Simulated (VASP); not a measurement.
# MgTe in VASP: one cell, several levels of theory, part 2 of 2

The system is MgTe in the zincblende structure, a generated structure that needn't be the ground state.

VASP 6.6.1, plane waves, PAW. Earlier steps stand in the parts before.

## (3) r2SCAN at this geometry

Input file INCAR:

```
ENCUT = 520.000000
SIGMA = 0.010000
EDIFF = 1.00e-07
ALGO = Normal
METAGGA = R2SCAN
PREC = Accurate
IBRION = -1
ISIF = 2
ISMEAR = 0
NBANDS = 11
NELM = 120
NSW = 0
LASPH = .TRUE.
LCHARG = .FALSE.
LWAVE = .FALSE.
LREAL = .FALSE.
```

Input file KPOINTS:

```
KPOINTS created by Atomic Simulation Environment
0
Gamma
8 8 8
0 0 0
```

Input file KPOINTS_OPT:

```
special points
6
Reciprocal
0.0000000000 0.0000000000 0.0000000000 1
-0.5000000000 -0.5000000000 0.0000000000 1
-0.3750000000 -0.3750000000 0.2500000000 1
-0.3750000000 0.0000000000 0.3750000000 1
0.0000000000 0.0000000000 0.5000000000 1
-0.5000000000 -0.2500000000 0.2500000000 1
```

Input file POSCAR:

```
Mg Te
 1.0000000000000000
     0.0000000000000000    3.2331115452892232    3.2331115452892232
     3.2331115452892232    0.0000000000000000    3.2331115452892232
     3.2331115452892232    3.2331115452892232    0.0000000000000000
 Mg  Te
   1   1
Cartesian
  0.0000000000000000  0.0000000000000000 -0.0000000000000000
  1.6165557726446114  1.6165557726446114  1.6165557726446114
```

Launch:

```console
$ mpirun -np 1 vasp_std
```

Printed to the terminal (iteration lines stand in OSZICAR):

```text
POSCAR found type information on POSCAR MgTe
 POSCAR found :  2 types and       2 ions
 -----------------------------------------------------------------------------
|                                                                             |
|                                                                             |
|     You enforced a specific xc type in the INCAR file but a different       |
|     I HOPE YOU KNOW WHAT YOU ARE DOING!                                     |
|                                                                             |
 -----------------------------------------------------------------------------

 LDA part: xc-table for (None), standard interpolation
 POSCAR, INCAR and KPOINTS ok, starting setup
 FFT: planning ... GRIDC
 FFT: planning ... GRID_SOFT
 FFT: planning ... GRID
 WAVECAR not read
 entering main loop
 Start KPOINTS_OPT (optional k-point list driver)
k-point batch [1-6\6]
```

OSZICAR:

```text
N       E                     dE             d eps       ncg     rms          rms(c)
DAV:   1    -0.283999704279E+01   -0.28400E+01   -0.30396E+03   638   0.554E+02
DAV:   2    -0.311920290120E+02   -0.28352E+02   -0.27152E+02   782   0.851E+01
DAV:   3    -0.327756581320E+02   -0.15836E+01   -0.15808E+01   780   0.217E+01
DAV:   4    -0.327962911301E+02   -0.20633E-01   -0.20632E-01   759   0.303E+00
DAV:   5    -0.327967693082E+02   -0.47818E-03   -0.47818E-03   765   0.458E-01    0.322E+00
DAV:   6    -0.316572292757E+02    0.11395E+01   -0.45339E-01   650   0.322E+00    0.276E+00
DAV:   7    -0.316728170108E+02   -0.15588E-01   -0.20787E-01   722   0.202E+00    0.141E+00
DAV:   8    -0.316788741932E+02   -0.60572E-02   -0.67596E-03   779   0.539E-01    0.322E-01
DAV:   9    -0.316791372121E+02   -0.26302E-03   -0.67208E-04   750   0.158E-01    0.135E-01
DAV:  10    -0.316791571609E+02   -0.19949E-04   -0.25883E-05   754   0.344E-02    0.426E-02
DAV:  11    -0.316791663928E+02   -0.92319E-05   -0.15103E-05   695   0.249E-02    0.119E-02
DAV:  12    -0.316791660827E+02    0.31009E-06   -0.29060E-07   788   0.313E-03    0.770E-03
DAV:  13    -0.316791661726E+02   -0.89831E-07   -0.25696E-07   689   0.378E-03
   1 F= -.31679166E+02 E0= -.31679166E+02  d E =-.338132E-63
       N       E                     dE             ncg
DAV:   1     0.416526375496E+03   -0.12655E+04      132
DAV:   2     0.254164448870E+03   -0.16236E+03      156
DAV:   3     0.246809898067E+03   -0.73546E+01      170
DAV:   4     0.246704062102E+03   -0.10584E+00      194
DAV:   5     0.246702903427E+03   -0.11587E-02      153
DAV:   6     0.246702860536E+03   -0.42891E-04      205
DAV:   7     0.246702858775E+03   -0.17606E-05      134
DAV:   8     0.246702858686E+03   -0.89263E-07      157
```

OUTCAR, selected sections:

```text
k-points           NKPTS =     29   k-points in BZ     NKDIM =     29   number of bands    NBANDS=     11

   NELECT =       8.0000    total number of electrons

   dimension x,y,z NGX =    36 NGY =   36 NGZ =   36
   dimension x,y,z NGXF=    72 NGYF=   72 NGZF=   72

  energy-cutoff  :      520.00
  volume of cell :       67.59
      direct lattice vectors                 reciprocal lattice vectors
     0.000000000  3.233111545  3.233111545    -0.154649783  0.154649783  0.154649783
     3.233111545  0.000000000  3.233111545     0.154649783 -0.154649783  0.154649783
     3.233111545  3.233111545  0.000000000     0.154649783  0.154649783 -0.154649783

 k-points in reciprocal lattice and weights: KPOINTS created by Atomic Simulation Env
   0.00000000  0.00000000  0.00000000       0.002
   0.12500000  0.00000000  0.00000000       0.016
   0.25000000  0.00000000  0.00000000       0.016
   0.37500000  0.00000000  0.00000000       0.016
   0.50000000  0.00000000  0.00000000       0.008
   0.12500000  0.12500000  0.00000000       0.012
   0.25000000  0.12500000  0.00000000       0.047
   0.37500000  0.12500000  0.00000000       0.047
[... 21 more k-points ...]

 E-fermi :   1.7301

 k-point     1 :       0.0000    0.0000    0.0000
  band No.  band energies     occupation
      1      -8.8779      2.00000
      2       1.6135      2.00000
      3       1.6135      2.00000
      4       1.6135      2.00000
      5       4.7018      0.00000
      6       7.5936      0.00000
      7       7.5936      0.00000
      8       7.5936      0.00000
      9      10.7347      0.00000
     10      10.7347      0.00000
     11      11.0993      0.00000

 k-point     2 :       0.1250    0.0000    0.0000
  band No.  band energies     occupation
      1      -8.7993      2.00000
      2       0.8758      2.00000
      3       1.5425      2.00000
      4       1.5425      2.00000
      5       5.3116      0.00000
      6       7.5457      0.00000
      7       7.7687      0.00000
      8       7.7687      0.00000
      9      10.2571      0.00000
     10      10.2571      0.00000
     11      11.6052      0.00000

 k-point     3 :       0.2500    0.0000    0.0000
  band No.  band energies     occupation
      1      -8.5946      2.00000
      2      -0.3360      2.00000
      3       1.3853      2.00000
      4       1.3853      2.00000
      5       5.6738      0.00000
      6       7.9247      0.00000
      7       7.9247      0.00000
      8       8.2791      0.00000
      9      10.2074      0.00000
     10      10.2074      0.00000
     11      11.1240      0.00000

 k-point     4 :       0.3750    0.0000    0.0000
  band No.  band energies     occupation
      1      -8.3634      2.00000
      2      -1.2707      2.00000
      3       1.2445      2.00000
      4       1.2445      2.00000
      5       5.5116      0.00000
      6       7.7365      0.00000
      7       7.7365      0.00000
      8       9.3158      0.00000
      9      11.2226      0.00000
     10      11.2886      0.00000
     11      11.2886      0.00000

 k-point     5 :       0.5000    0.0000    0.0000
  band No.  band energies     occupation
      1      -8.2577      2.00000
      2      -1.6222      2.00000
      3       1.1902      2.00000
      4       1.1902      2.00000
      5       5.4204      0.00000
      6       7.6197      0.00000
      7       7.6197      0.00000
      8       9.4814      0.00000
      9      12.1426      0.00000
     10      12.9388      0.00000
     11      12.9388      0.00000

 k-point     6 :       0.1250    0.1250    0.0000
  band No.  band energies     occupation
      1      -8.7731      2.00000
      2       0.8869      2.00000
      3       1.3884      2.00000
      4       1.3884      2.00000
      5       5.5887      0.00000
      6       7.0431      0.00000
      7       8.0717      0.00000
      8       8.0717      0.00000
      9       9.4116      0.00000
     10      10.9474      0.00000
     11      12.0013      0.00000

 k-point     7 :       0.2500    0.1250    0.0000
  band No.  band energies     occupation
      1      -8.6097      2.00000
      2      -0.0308      2.00000
      3       1.1863      2.00000
      4       1.2268      2.00000
      5       6.1294      0.00000
      6       6.9742      0.00000
      7       8.1647      0.00000
      8       8.4496      0.00000
      9       9.4827      0.00000
     10      11.0004      0.00000
     11      12.2122      0.00000

 k-point     8 :       0.3750    0.1250    0.0000
  band No.  band energies     occupation
      1      -8.3836      2.00000
      2      -0.9745      2.00000
      3       0.9816      2.00000
      4       1.0549      2.00000
      5       6.0135      0.00000
      6       7.3605      0.00000
      7       8.3366      0.00000
      8       8.3852      0.00000
      9      10.7266      0.00000
     10      11.8514      0.00000
     11      11.9105      0.00000

 k-point     9 :       0.5000    0.1250    0.0000
  band No.  band energies     occupation
      1      -8.2296      2.00000
      2      -1.4869      2.00000
      3       0.7615      2.00000
      4       1.0527      2.00000
      5       5.9211      0.00000
      6       7.2332      0.00000
      7       8.0585      0.00000
      8       9.5691      0.00000
      9      11.1950      0.00000
     10      12.7488      0.00000
     11      12.7988      0.00000

 k-point    10 :      -0.3750    0.1250    0.0000
  band No.  band energies     occupation
      1      -8.2651      2.00000
      2      -1.3724      2.00000
      3       0.6799      2.00000
      4       1.1786      2.00000
      5       6.0048      0.00000
      6       7.3406      0.00000
      7       7.9599      0.00000
      8       9.5178      0.00000
      9      10.9398      0.00000
     10      11.6428      0.00000
     11      12.7917      0.00000

 k-point    11 :      -0.2500    0.1250    0.0000
  band No.  band energies     occupation
      1      -8.4610      2.00000
      2      -0.6887      2.00000
      3       0.7924      2.00000
      4       1.3757      2.00000
      5       6.1919      0.00000
      6       7.6202      0.00000
      7       8.0329      0.00000
      8       8.3497      0.00000
      9       9.6621      0.00000
     10      11.5080      0.00000
     11      12.2346      0.00000

[... the tables of k-points 12 to 29 left out ...]

  Total       -0.0433104     -0.0433104     -0.0433104     -0.0000000      0.0000000     -0.0000000
  in kB       -1.0266222     -1.0266222     -1.0266222     -0.0000000      0.0000000     -0.0000000
  external PRESSURE =      -1.0266222 kB  Pullay stress =       0.0000000 kB

 POSITION                                       TOTAL-FORCE (eV/Angst)
 -----------------------------------------------------------------------------------
      0.00000      0.00000      0.00000         0.000000      0.000000      0.000000
      1.61656      1.61656      1.61656        -0.000000     -0.000000     -0.000000
 -----------------------------------------------------------------------------------
    total drift:                               -0.000002     -0.000002     -0.000002

  FREE ENERGIE OF THE ION-ELECTRON SYSTEM (eV)
  ---------------------------------------------------
  free  energy   TOTEN  =       -31.6791661726 eV

  energy  without entropy=      -31.6791661726  energy(sigma->0) =      -31.67916617
```

Hardware: 1 MPI rank of Intel Xeon Platinum 8488C, shared host.

The levels at the points of KPOINTS_OPT are read from vasprun.xml.

Near the gap, in eV above the top of the last filled band v; c is the band after it:

```
point    v−1      v     c   c+1
    Γ   0.00   0.00  3.09  5.98
    X  -1.20  -1.20  3.22  4.03
    U  -1.96  -0.97  3.88  5.72
    K  -1.96  -0.97  3.88  5.72
    L  -0.42  -0.42  3.81  6.01
    W  -1.91  -1.46  4.95  6.24
```

The r2SCAN gap is 3.09 eV, direct at Γ. Pressure: -0.10 GPa; the forces vanish within 0.01 eV/Å.

## (4) Results

What follows sums up all 2 parts.

| level | gap (eV) | pressure (GPa) | unnamed code: gap (eV) | unnamed code: pressure (GPa) |
| --- | --- | --- | --- | --- |
| PBE | 2.41 | 0.68 | 2.42 | 0.70 |
| r2SCAN | 3.09 | -0.10 | 3.10 | -0.01 |

**Reading.** The gap spans 2.41 eV (PBE) to 3.09 eV (r2SCAN). Spin-orbit coupling is left out, though the cell holds Te (Z = 52); in an element this heavy it can shift bands and gaps by tenths of an eV. At this one volume the pressure spans -0.1 GPa (r2SCAN) to 0.7 GPa (PBE): PBE wants the largest cell and r2SCAN the smallest. The two programs agree on the gap within 0.03 eV, far less than the spread between functionals. Datasets and cutoffs are each program's own. VASP's cell holds 8 valence electrons and the unnamed code's 26.

Wall-clock times with 2 atoms in the input: PBE single point, 20 s; r2SCAN single point, 60 s. They ran on one MPI rank of Intel Xeon Platinum 8488C. This isn't a like-for-like benchmark. The machines were shared, so the times are rough.
